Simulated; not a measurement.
Fluorite PdS2 was relaxed with 5 functionals, cell and atoms free, the symmetry of the start kept (meshes: PBE 6×6×6, r2SCAN 6×6×6, PBEsol 6×6×6, LDA 6×6×6, HSE06 4×4×4). (Calculated; spin-unpolarised; the phase may be known or hypothetical.)

The HSE06 result:
```
CELL_PARAMETERS angstrom
0.00000 2.95490 2.95490
2.95490 0.00000 2.95490
2.95490 2.95490 0.00000
ATOMIC_POSITIONS crystal
Pd 0.00000 0.00000 0.00000
S 0.25000 0.25000 0.25000
S 0.75000 0.75000 0.75000
```

It is cubic, Fm-3m (No. 225); a = 5.910 Å in the conventional setting, 17.20 Å³ an atom. Around Pd lie 8 S at 2.56 Å; around S lie 4 Pd at 2.56 Å.

Task: What lattice does PBEsol give?

Result: a = 5.879 Å; the volume differs by -1.5 % from HSE06's. Pd is surrounded by 8 S at 2.55 Å; S is surrounded by 4 Pd at 2.55 Å.

Task: How does the cell change with PBE?

Result: a = 5.973 Å; the volume differs by +3.3 % from HSE06's. Around Pd lie 8 S at 2.59 Å; around S lie 4 Pd at 2.59 Å.

Task: Held at the r2SCAN cell, what mean stress do LDA and PBE find, and does its sign point to their own minimum?

Result: Yes. LDA -7.16 GPa, and its relaxed volume is -5.8 % from r2SCAN's; PBE +0.84 GPa, and its relaxed volume is +0.9 % from r2SCAN's. Compression counts positive, so a positive stress asks for a larger cell.

The cell is metallic with PBE, r2SCAN, PBEsol, LDA, HSE06, and these meshes limit the relaxed cells of a metal.

Wall times with 3 atoms in the input: LDA single point, 1.2 s; PBE band structure, 1.6 s; LDA relaxation, 2.3 s; PBEsol relaxation, 2.4 s; PBE relaxation, 3 s; r2SCAN relaxation, 6.4 s; HSE06 relaxation, 27 s. They ran on 2 threads (processor not recorded). Each time covers all that its run computed. The program was a development build.
